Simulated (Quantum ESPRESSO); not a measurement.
# GaP (F-43m): modes at Γ and the response to a field, part 2 of 4

Aim: the zone-centre modes of GaP (F-43m).

Quantum ESPRESSO 7.5; DFT LDA, scalar-relativistic, plane waves, PseudoDojo norm-conserving pseudopotentials.

So far, gap on the k-mesh (eV): step 2 (a probe with smearing) 1.50; step 3 (relaxing the cell and atoms) 1.44.

### Step 5. Linear response at Γ

At q = 0 one unit cell holds all displacements; symmetry groups them into irreducible representations that are solved one by one. The response to a field gives ε∞ and the Born charges, which polar modes need.

Input file ph.in:

```
phonons
 &inputph
    prefix='x',
    outdir='./tmp',
    fildyn='g.dyn',
    tr2_ph=1.0d-18,
    epsil=.true.,
 /
0.000000000000 0.000000000000 0.000000000000
```

Launch:

```
> OMP_NUM_THREADS=1 mpirun -n 4 ph.x -nk 4 -in ph.in > ph.out
```

The log of the run:

```text
[banners, grids, parts of the stress and lines that vanish by symmetry left out]
[banner, memory and clock lines left out]
Program PHONON v.7.5

     ./tmp/x.save/

     IMPORTANT: XC functional enforced from input :
     Exchange-correlation= PW
                           (   1   4   0   0   0   0   0)
     Any further DFT definition will be discarded
     Please, verify this is what you really want

     G-vector sticks info

     Reading collected, re-writing distributed wavefunctions in ./tmp/

     Number and degeneracy of irreps per q-point
       N         xq(1)         xq(2)         xq(3)   N irreps
       1   0.000000000   0.000000000   0.000000000       2
        3   3

     Calculation of q =    0.0000000   0.0000000   0.0000000

     phonons

     bravais-lattice index     =            2
     lattice parameter (alat)  =      10.1806  a.u.
     unit-cell volume          =     263.7881 (a.u.)^3
     number of atoms/cell      =            2
     number of atomic types    =            2
     kinetic-energy cut-off    =      88.0000  Ry
     charge density cut-off    =     352.0000  Ry
     convergence threshold     =      1.0E-18
     beta                      =       0.7000
     number of iterations used =            4
     Exchange-correlation= PW
                           (   1   4   0   0   0   0   0)

     celldm(1)=   10.18056  celldm(2)=    0.00000  celldm(3)=    0.00000
     celldm(4)=    0.00000  celldm(5)=    0.00000  celldm(6)=    0.00000

     crystal axes: (cart. coord. in units of alat)
               a(1) = ( -0.5000  0.0000  0.5000 )
               a(2) = (  0.0000  0.5000  0.5000 )
               a(3) = ( -0.5000  0.5000  0.0000 )

     reciprocal axes: (cart. coord. in units 2 pi/alat)
               b(1) = ( -1.0000 -1.0000  1.0000 )
               b(2) = (  1.0000  1.0000  1.0000 )
               b(3) = ( -1.0000  1.0000 -1.0000 )

     Atoms inside the unit cell:

     Cartesian axes

     site n.  atom      mass           positions (alat units)
        1  Ga     69.7230   tau(    1) = (    0.00000    0.00000    0.00000  )
        2  P      30.9738   tau(    2) = (   -0.25000    0.25000    0.25000  )

     Computing dynamical matrix for
                    q = (   0.0000000   0.0000000   0.0000000 )

     25 Sym.Ops. (with q -> -q+G )

     G cutoff =  924.1157  (  29603 G-vectors)     FFT grid: ( 45, 45, 45)
     number of k points=    29
                       cart. coord. in units 2pi/alat
        k(    1) = (   0.0000000   0.0000000   0.0000000), wk =   0.0039062
        k(    2) = (  -0.1250000   0.1250000  -0.1250000), wk =   0.0312500
        k(    3) = (  -0.2500000   0.2500000  -0.2500000), wk =   0.0312500
        [... further k-points left out ...]

     PseudoPot. # 1 for Ga read from file:
     ./pseudo/Ga.upf
     Pseudo is Norm-conserving + core correction, Zval = 13.0
     Using radial grid of 1858 points,  6 beta functions with:
                l(1) =   0
                l(2) =   0
                l(3) =   1
                l(4) =   1
                l(5) =   2
                l(6) =   2

     PseudoPot. # 2 for P  read from file:
     ./pseudo/P.upf
     Pseudo is Norm-conserving + core correction, Zval =  5.0
     Using radial grid of 1298 points,  6 beta functions with:
                l(1) =   0
                l(2) =   0
                l(3) =   1
                l(4) =   1
                l(5) =   2
                l(6) =   2

     Mode symmetry, T_d (-43m)  point group:

     Electric field:
     Dielectric constant
     Born effective charges as d Force / d E

     Atomic displacements:
     There are    2 irreducible representations

     Representation     1      3 modes -  To be done

     Representation     2      3 modes -  To be done

     Alpha used in Ewald sum =   2.8000

     Electric Fields Calculation

      iter #   1   av.it.:   8.6
      thresh= 1.000E-02 alpha_mix =  0.700 |ddv_scf|^2 =  8.080E-08

      iter #   2   av.it.:  16.6
      thresh= 2.843E-05 alpha_mix =  0.700 |ddv_scf|^2 =  5.938E-09

      iter #   3   av.it.:  16.4
      thresh= 7.706E-06 alpha_mix =  0.700 |ddv_scf|^2 =  5.089E-11

      iter #   4   av.it.:  17.4
      thresh= 7.134E-07 alpha_mix =  0.700 |ddv_scf|^2 =  4.524E-12

      iter #   5   av.it.:  17.1
      thresh= 2.127E-07 alpha_mix =  0.700 |ddv_scf|^2 =  1.497E-13

      iter #   6   av.it.:  15.8
      thresh= 3.869E-08 alpha_mix =  0.700 |ddv_scf|^2 =  2.797E-15

      iter #   7   av.it.:  16.7
      thresh= 5.289E-09 alpha_mix =  0.700 |ddv_scf|^2 =  7.612E-17

      iter #   8   av.it.:  17.4
      thresh= 8.725E-10 alpha_mix =  0.700 |ddv_scf|^2 =  9.066E-20

     End of electric fields calculation

          Dielectric constant in cartesian axis

          (      11.587027039      -0.000000000       0.000000000 )
          (      -0.000000000      11.587027039       0.000000000 )
          (      -0.000000000       0.000000000      11.587027039 )

          Effective charges (d Force / dE) in cartesian axis without acoustic sum rule applied (asr)

           atom    1  Ga    Mean Z*:        2.04118
      Ex  (        2.04118       -0.00000        0.00000 )
      Ey  (        0.00000        2.04118        0.00000 )
      Ez  (       -0.00000       -0.00000        2.04118 )
           atom    2  P     Mean Z*:       -2.16044
      Ex  (       -2.16044       -0.00000        0.00000 )
      Ey  (       -0.00000       -2.16044        0.00000 )
      Ez  (        0.00000        0.00000       -2.16044 )

          Effective charges Sum: Mean:       -0.11926
             -0.11926       -0.00000        0.00000
             -0.00000       -0.11926        0.00000
              0.00000        0.00000       -0.11926

          Effective charges (d Force / dE) in cartesian axis with asr applied:
           atom    1  Ga    Mean Z*:        2.10081
      E*x (        2.10081       -0.00000       -0.00000 )
      E*y (        0.00000        2.10081       -0.00000 )
      E*z (       -0.00000       -0.00000        2.10081 )
           atom    2  P     Mean Z*:       -2.10081
      E*x (       -2.10081        0.00000        0.00000 )
      E*y (       -0.00000       -2.10081        0.00000 )
      E*z (        0.00000        0.00000       -2.10081 )

     Representation #   1 modes #   1   2   3

     Self-consistent Calculation

      iter #   1   av.it.:   7.8
      thresh= 1.000E-02 alpha_mix =  0.700 |ddv_scf|^2 =  4.598E-08

      iter #   2   av.it.:  16.7
      thresh= 2.144E-05 alpha_mix =  0.700 |ddv_scf|^2 =  3.744E-09

      iter #   3   av.it.:  16.7
      thresh= 6.119E-06 alpha_mix =  0.700 |ddv_scf|^2 =  6.051E-11

      iter #   4   av.it.:  17.3
      thresh= 7.779E-07 alpha_mix =  0.700 |ddv_scf|^2 =  6.737E-12

      iter #   5   av.it.:  17.2
      thresh= 2.596E-07 alpha_mix =  0.700 |ddv_scf|^2 =  2.457E-14

      iter #   6   av.it.:  16.8
      thresh= 1.567E-08 alpha_mix =  0.700 |ddv_scf|^2 =  1.746E-16

[...]
End of self-consistent calculation

     Convergence has been achieved

     Representation #   2 modes #   4   5   6

     Self-consistent Calculation

[...]
iter #   3   av.it.:  17.6
      thresh= 8.680E-05 alpha_mix =  0.700 |ddv_scf|^2 =  6.709E-10

      iter #   4   av.it.:  17.6
      thresh= 2.590E-06 alpha_mix =  0.700 |ddv_scf|^2 =  1.539E-11

      iter #   5   av.it.:  17.2
      thresh= 3.923E-07 alpha_mix =  0.700 |ddv_scf|^2 =  1.993E-13

      iter #   6   av.it.:  17.1
      thresh= 4.465E-08 alpha_mix =  0.700 |ddv_scf|^2 =  5.090E-15

      iter #   7   av.it.:  16.6
      thresh= 7.134E-09 alpha_mix =  0.700 |ddv_scf|^2 =  1.674E-16

      iter #   8   av.it.:  17.3
      thresh= 1.294E-09 alpha_mix =  0.700 |ddv_scf|^2 =  2.774E-18

      iter #   9   av.it.:  16.9
      thresh= 1.666E-10 alpha_mix =  0.700 |ddv_scf|^2 =  5.280E-20

     End of self-consistent calculation

     Convergence has been achieved

     Number of q in the star =    1
     List of q in the star:
          1   0.000000000   0.000000000   0.000000000

          Dielectric constant in cartesian axis

          (      11.587027039      -0.000000000       0.000000000 )
          (      -0.000000000      11.587027039       0.000000000 )
          (      -0.000000000       0.000000000      11.587027039 )

          Effective charges (d Force / dE) in cartesian axis without acoustic sum rule applied (asr)

           atom    1  Ga    Mean Z*:        2.04118
      Ex  (        2.04118       -0.00000        0.00000 )
      Ey  (        0.00000        2.04118        0.00000 )
      Ez  (       -0.00000       -0.00000        2.04118 )
           atom    2  P     Mean Z*:       -2.16044
      Ex  (       -2.16044       -0.00000        0.00000 )
      Ey  (       -0.00000       -2.16044        0.00000 )
      Ez  (        0.00000        0.00000       -2.16044 )

          Effective charges Sum: Mean:       -0.11926
             -0.11926       -0.00000        0.00000
             -0.00000       -0.11926        0.00000
              0.00000        0.00000       -0.11926

          Effective charges (d Force / dE) in cartesian axis with asr applied:
           atom    1  Ga    Mean Z*:        2.10081
      E*x (        2.10081       -0.00000       -0.00000 )
      E*y (        0.00000        2.10081       -0.00000 )
      E*z (       -0.00000       -0.00000        2.10081 )
           atom    2  P     Mean Z*:       -2.10081
      E*x (       -2.10081        0.00000        0.00000 )
      E*y (       -0.00000       -2.10081        0.00000 )
      E*z (        0.00000        0.00000       -2.10081 )

     Diagonalizing the dynamical matrix

     q = (    0.000000000   0.000000000   0.000000000 )

 **************************************************************************
     freq (    1) =       0.094257 [THz] =       3.144084 [cm-1]
     freq (    2) =       0.094257 [THz] =       3.144084 [cm-1]
     freq (    3) =       0.094257 [THz] =       3.144084 [cm-1]
     freq (    4) =      10.950761 [THz] =     365.278079 [cm-1]
     freq (    5) =      10.950761 [THz] =     365.278079 [cm-1]
     freq (    6) =      10.950761 [THz] =     365.278079 [cm-1]
 **************************************************************************

     Mode symmetry, T_d (-43m)  point group:

     freq (   1-   3) =          3.1  [cm-1]   --> T_2  G_15 P_4   I+R
     freq (   4-   6) =        365.3  [cm-1]   --> T_2  G_15 P_4   I+R
```

Elapsed: 8.1 min, on 4 MPI ranks of Arm Neoverse N1, shared host; 32 min of CPU time.

This step gave:

* miss of the charge sum rule: 0.1193 e
* largest acoustic frequency at the zone centre before the sum rule: 3.14 cm⁻¹
* highest optical zone-centre mode (no LO-TO term): 365.3 cm⁻¹
* lowest optical zone-centre mode: 365.3 cm⁻¹
* mean high-frequency dielectric constant: 11.59
* largest Born charge in size (third of the trace): 2.160 e

Born charge (rows field, columns displacement), before the sum rule (e), principal values of the symmetric part by kind of site:

| atom | atoms with these values | low | middle | high | mean |
| --- | --- | --- | --- | --- | --- |
| Ga1 | 1 | 2.04 | 2.04 | 2.04 | 2.04 |
| P2 | 1 | -2.16 | -2.16 | -2.16 | -2.16 |

In full for P2:

```
-2.16  0.00  0.00
 0.00 -2.16  0.00
 0.00  0.00 -2.16
```

High-frequency dielectric tensor:

```
11.59  0.00  0.00
 0.00 11.59  0.00
 0.00  0.00 11.59
```

The acoustic modes at Γ come out as far as 3.1 cm⁻¹ from zero, where they should vanish, a small numerical error; the Born charges miss their sum rule by 0.12 e, too much: mesh or cutoff is short for the field response.

### Step 6. Modes with the sum rule

A rigid shift of the crystal must cost nothing, but grids and finite bases break this; the acoustic sum rule is imposed before the matrix is diagonalised again. With Born charges the intensities follow, and the static dielectric tensor.

Input file dynmat.in:

```
 &input
    fildyn='g.dyn',
    asr='simple',
    fileig='dynmat.eig',
    lperm=.true.,
 /
```

Launch:

```
> dynmat.x -in dynmat.in > dynmat.out
```

The log of the run:

```text
[banner, memory and clock lines left out]
Program DYNMAT v.7.5

     Reading Dynamical Matrix from file g.dyn
     ...Force constants read
     ...epsilon and Z* read
     A direction for q was not specified:TO-LO splitting will be absent

     Polarizability (A^3 units)
     multiply by 0.220799 for Clausius-Mossotti correction
        32.932348   -0.000000   -0.000000
        -0.000000   32.932348    0.000000
         0.000000    0.000000   32.932348

     IR activities are in (D/A)^2/amu units

# mode   [cm-1]    [THz]      IR
    1     -0.00   -0.0000    0.0000
    2      0.00    0.0000    0.0000
    3      0.00    0.0000    0.0000
    4    365.27   10.9506    4.7478
    5    365.27   10.9506    4.7478
    6    365.27   10.9506    4.7478

Electronic dielectric permittivity tensor (relative, adimensional)
        11.587027   -0.000000   -0.000000
        -0.000000   11.587027    0.000000
         0.000000    0.000000   11.587027

 ... with zone-center polar mode contributions
        13.528583   -0.000000   -0.000000
        -0.000000   13.528583    0.000000
        -0.000000    0.000000   13.528583
```

Wall time 0.49 s (1 thread).

Read from the output:

| Item | Value |
| --- | --- |
| mean static dielectric constant | 13.53 |

Unit eigenvectors of the mass-weighted matrix after the sum rule; no LO-TO term. Modes at Γ, with each element's share of the kinetic energy:

| mode | frequency (cm⁻¹) | symmetry | Ga % | P % |
| --- | --- | --- | --- | --- |
| 1 | 0.0 | acoustic | 69 | 31 |
| 2 | 0.0 | acoustic | 69 | 31 |
| 3 | 0.0 | acoustic | 69 | 31 |
| 4 | 365.3 | T2 | 31 | 69 |
| 5 | 365.3 | T2 | 31 | 69 |
| 6 | 365.3 | T2 | 31 | 69 |

Displacements in mode 6 (365.3 cm⁻¹), the largest set to 1:
```
Ga1  0.00  0.00 -0.44
P2   0.00  0.00  1.00
```

Degenerate modes summed, no LO-TO term. Lines of the infrared spectrum (strongest = 100):

| position (cm⁻¹) | lines merged | label | IR intensity, relative |
| --- | --- | --- | --- |
| 365 | 3 | T2 | 100 |

Static dielectric tensor (ions relaxed, fixed cell):

```
13.53  0.00  0.00
 0.00 13.53  0.00
 0.00  0.00 13.53
```

The rule moves no optical mode by more than 0.1 cm⁻¹.

### Step 7. Modes along a direction of q (1 0 0)

A longitudinal polar mode sets up a macroscopic field that stiffens it; the term hangs on the direction from which q goes to zero.

Input file dynmat.in:

```
 &input
    fildyn='g.dyn',
    asr='simple',
    fileig='dynmat.eig',
    q(1)=1.0,
    q(2)=0.0,
    q(3)=0.0,
 /
```

Launch:

```
> dynmat.x -in dynmat.in > dynmat.out
```

The log of the run:

```text
[banner, memory and clock lines left out]
Program DYNMAT v.7.5

     Reading Dynamical Matrix from file g.dyn
     ...Force constants read
     ...epsilon and Z* read

     Polarizability (A^3 units)
     multiply by 0.220799 for Clausius-Mossotti correction
        32.932348   -0.000000   -0.000000
        -0.000000   32.932348    0.000000
         0.000000    0.000000   32.932348

     IR activities are in (D/A)^2/amu units

# mode   [cm-1]    [THz]      IR
    1     -0.00   -0.0000    0.0000
    2      0.00    0.0000    0.0000
    3      0.00    0.0000    0.0000
    4    365.27   10.9506    4.7478
    5    365.27   10.9506    4.7478
    6    394.69   11.8325    4.7478
```

Run time: 0.5 s. Hardware: 1 thread.

Read from the output:

```yaml
highest_mode_moved_by_the_lo_to_term: 394.7 cm⁻¹
```

Zone-centre frequencies as printed; negative means imaginary. Modes:

```csv
mode,frequency (cm⁻¹)
1,0
2,0
3,0
4,365.3
5,365.3
6,394.7
```

The field moves one mode, from 365 to 395 cm⁻¹; the others stay.

### Step 8. Self-consistent run for the response, volume × 0.94

Bonds stiffen under compression, so frequencies follow the volume; the atoms are not relaxed anew.

Input file scf.in:

```
 &control
    calculation='scf',
    prefix='x',
    outdir='./tmp',
    pseudo_dir='./pseudo',
    tprnfor=.true.,
    tstress=.true.,
 /
 &system
    ibrav=2,
    celldm(1)=9.97273618,
    nat=2,
    ntyp=2,
    ecutwfc=88.0,
    occupations='fixed',
    nbnd=11,
 /
 &electrons
    conv_thr=1.0d-12,
    mixing_beta=0.7,
    electron_maxstep=100,
 /
ATOMIC_SPECIES
 Ga     69.7230  Ga.upf
 P      30.9738  P.upf
ATOMIC_POSITIONS crystal
 Ga     0.000000000   0.000000000   0.000000000
 P      0.250000000   0.250000000   0.250000000
K_POINTS automatic
 8 8 8 0 0 0
```

Launch:

```
> OMP_NUM_THREADS=1 mpirun -n 4 pw.x -nk 4 -in scf.in > scf.out
```

The log of the run:

```text
[banners, grids, parts of the stress and lines that vanish by symmetry left out]
[banner, memory and clock lines left out]
Program PWSCF v.7.5

[...]
kinetic-energy cutoff     =      88.0000  Ry
     charge density cutoff     =     352.0000  Ry
     scf convergence threshold =      1.0E-12
[...]
Exchange-correlation= SLA  PW   NOGX NOGC
                           (   1   4   0   0   0   0   0)
[...]
24 Sym. Ops. (no inversion) found
[...]
number of k points=    29
[...]
End of self-consistent calculation
[...]
highest occupied, lowest unoccupied level (ev):     8.6954    9.9984
!    total energy              =    -166.69543769 Ry
[...]
convergence has been achieved in  10 iterations
[...]
atom    1 type  1   force =    -0.00000000   -0.00000000    0.00000000
     atom    2 type  2   force =     0.00000000   -0.00000000   -0.00000000
     Total force =     0.000000     Total SCF correction =     0.000000
[...]
total   stress  (Ry/bohr**3)                   (kbar)     P=       63.93
[...]
XML data file, charge density, pseudopotentials, collected wavefunctions
```

It took 16 s on 4 MPI ranks; 64 s of CPU time.

Numbers from this step:

```
volume per atom   : 18.37 Å³
pressure          : 6.393 GPa
gap on the k-mesh : 1.303 eV
```

(Continued in part 3 of 4.)

[Host names and launcher messages were left out of these logs when they were recorded.]

[Logs are printed without paths, hosts, clocks, repeated set-up lines and the standing remarks that a program may print on its own settings, such as how far it seeks lower states.]

[Hosts, paths, dates, database ids (printed as entryN), source tags and the programs' standing remarks are cut or masked in the printed files.]
